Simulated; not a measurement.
A crystal relaxed with r2SCAN has space group R-3m:H (No. 166) and a = 4.929 Å, c = 24.405 Å.

```csv
atom,site,x,y,z
Cl,3a,0.0000,0.0000,0.0000
I,3b,0.6667,0.3333,0.8333
Xx,6c,0.3333,0.6667,0.9263
```

With r2SCAN the gap is 4.34 eV and direct, at Γ. The HSE06 gap is direct at Γ: 4.79 eV. Meshes: r2SCAN 6×6×6, HSE06 4×4×4.

Task: Which element is Xx?
A. H
B. Cs
C. Rb
D. Na

Result: C. Xx is Rb: Rb2ICl, ordered on the rocksalt lattice (R-3m) with 4 atoms a cell. Cl is surrounded by 6 Rb at 3.37 Å; I is surrounded by 6 Rb at 3.64 Å; Rb is surrounded by 3 Cl at 3.37 Å and 3 I at 3.64 Å.

Spin-unpolarised throughout. Whether this structure exists isn't addressed.

Spin-orbit coupling is left out, which matters wherever the heavy atoms make up the band edges.

Timing: 6 timed runs behind this (inputs of 4 atoms) took 28 s to 15 min of wall time each (median 83 s), on 2 threads (processor not recorded). The program was a development build.
